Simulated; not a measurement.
The calculation used DFT PBE, scalar-relativistic, plane waves, PAW. All cells share a 420 eV cutoff and Γ-centred k meshes spaced at most about 0.3 Å⁻¹ (about 0.25 or finer for metals, 2π included). Spin is collinear in cells that carry moments; the others ran without spin or lost their moments.

Each guess is relaxed in cell and atoms at zero pressure, on a coarse mesh first where it starts far from rest and then on a converged one. The steps can't lower the symmetry of the start, but it can rise. Energies are static (0 K, no zero-point motion).

Two unrelaxed guesses for Ga3P2N:

A.

```
Ga P N
1.0
     5.45052    0.00000    0.00000
    -2.72526    4.72029    0.00000
     0.00000    0.00000    3.82828
Ga P N
3 2 1
Direct
  0.50000 0.50000 0.45952
  0.50000 0.00000 0.45952
  0.00000 0.50000 0.45952
  0.66667 0.33333 0.96314
  0.33333 0.66667 0.96314
  0.00000 0.00000 0.88881
```

B.

```
Ga P N
1.0
     4.13922    0.00000    0.00000
    -2.06961    3.58467    0.00000
     0.00000    0.00000    7.01915
Ga P N
3 2 1
Direct
  0.33333 0.66667 0.14550
  0.66667 0.33333 0.85450
  0.00000 0.00000 0.00000
  0.33333 0.66667 0.80057
  0.66667 0.33333 0.19943
  0.00000 0.00000 0.50000
```

Question: Do they relax into the same structure? If not, which is lower?

Answer: No. B ends lower, by 0.68 eV/atom. A: P6mm at 16.4 Å³/atom → P6/mmm at 19.4 Å³/atom; B: P-3m1 at 17.4 Å³/atom → P-3m1 at 14.6 Å³/atom. Counting N or P atoms around Ga (for each partner element, those within 1.25 times its shortest distance or 1.15 times the sum of covalent radii, where it is the nearest in units of that sum or under 1.3), the end of A has Ga 4 and the end of B has Ga 6. End of A. Conventional cell: a = 6.177 Å, c = 3.519 Å. Ga has 4 P at 2.50 Å, 4 Ga at 3.09 Å and 2 N at 3.09 Å; P is surrounded by 6 Ga at 2.50 Å; N is surrounded by 6 Ga at 3.09 Å and 2 N at 3.52 Å (long against covalent radii, as for large ions). End of B. Conventional cell: a = 3.378 Å, c = 8.873 Å. Around Ga on a site of symmetry 3m lie 3 N at 2.28 Å and 3 P at 2.57 Å; P is surrounded by 6 Ga at 2.51–2.57 Å; around N lie 6 Ga at 2.28 Å; 1 more site not described.

Ends held by symmetry can be saddle points. Even the lowest of the cells shown lies +0.17 eV/atom against the elements. Another magnetic order may lie lower. Some candidate types were left out of the draw beforehand, so a known form may be missing.
